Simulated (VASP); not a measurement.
# LiF: G0W0 on PBE, by tags set and frequency points

LiF, Fm-3m (no. 225), 2 atoms in the cell. PBE, GW; PAW potentials F_GW, Li_GW (PBE set).

| Tags set | Frequency points | Quasiparticle gap on the mesh (eV) | Gap of the starting point on the mesh (eV) | Quasiparticle gap at the zone centre (eV) | Starting gap at the zone centre (eV) | Correction of the gap between the band edges on the mesh (eV) | Time (s) |
|---|---|---|---|---|---|---|---|
| NOMEGA = 48, OMEGAMAX left out | 48 | 13.38 | 9.04 | 13.38 | 9.04 | 4.34 | 16 |
| NOMEGA = 48, OMEGAMAX = 30 | 48 | 13.38 | 9.04 | 13.38 | 9.04 | 4.34 | 16 |
| NOMEGA = 96, OMEGAMAX left out | 96 | 13.41 | 9.04 | 13.41 | 9.04 | 4.37 | 16 |
| NOMEGA = 96, OMEGAMAX = 30 | 96 | 13.41 | 9.04 | 13.41 | 9.04 | 4.36 | 17 |
| NOMEGA = 96, OMEGAMAX = 20 | 96 | 13.43 | 9.04 | 13.43 | 9.04 | 4.39 | 16 |
| NOMEGA = 96, OMEGAMAX = 60 | 96 | 13.39 | 9.04 | 13.39 | 9.04 | 4.35 | 15 |
| NOMEGA = 200, OMEGAMAX left out | 200 | 13.44 | 9.04 | 13.44 | 9.04 | 4.39 | 16 |
| NOMEGA = 200, OMEGAMAX = 30 | 200 | 13.43 | 9.04 | 13.43 | 9.04 | 4.38 | 17 |

Limits: the gaps are those between levels on the mesh, so a band edge that lies off it isn't seen.

## Input of the first row

INCAR.step1:
```
PREC = Accurate
ENCUT = 600
ISMEAR = 0
SIGMA = 0.05
LASPH = True
LREAL = False
GGA = PE
ALGO = Normal
EDIFF = 1E-8
NELM = 150
LWAVE = True
LCHARG = False
KPAR = 4
```

INCAR.step2, as INCAR.step1 but for:
```
- ALGO = Normal
- NELM = 150
+ ALGO = Exact
+ NELM = 1
+ ISTART = 1
+ NBANDS = 76
+ LOPTICS = True
```

INCAR.step3:
```
PREC = Accurate
ENCUT = 600
ISMEAR = 0
SIGMA = 0.05
LASPH = True
LREAL = False
GGA = PE
ALGO = EVGW0
NBANDS = 76
NBANDSGW = 8
ENCUTGW = 160
NOMEGA = 48
PRECFOCK = Fast
ISTART = 1
LWAVE = False
LCHARG = False
NELMGW = 1
KPAR = 4
```

KPOINTS:
```
k-points
0
Gamma
  4 4 4
```

POSCAR:
```
LiF
1.0
    0.0000000000      2.0140000000      2.0140000000
    2.0140000000      0.0000000000      2.0140000000
    2.0140000000      2.0140000000      0.0000000000
F Li
1 1
Direct
    0.5000000000      0.5000000000      0.5000000000
    0.0000000000      0.0000000000      0.0000000000
```

Commands (each step's output is kept before the next begins):
```
cat potpaw_PBE.64/F_GW/POTCAR potpaw_PBE.64/Li_GW/POTCAR > POTCAR
cp INCAR.step1 INCAR
mpirun -np 4 vasp_std > vasp.out
cp INCAR.step2 INCAR
mpirun -np 4 vasp_std > vasp.out
cp INCAR.step3 INCAR
mpirun -np 4 vasp_std > vasp.out
```

Changes of the last row against the first:
```
(step 3)
- NOMEGA = 48
+ NOMEGA = 200
+ OMEGAMAX = 30
```

VASP 6.6.1 took 16 s on 4 cores (Intel Xeon Platinum 8559C (Emerald Rapids)), a shared host.
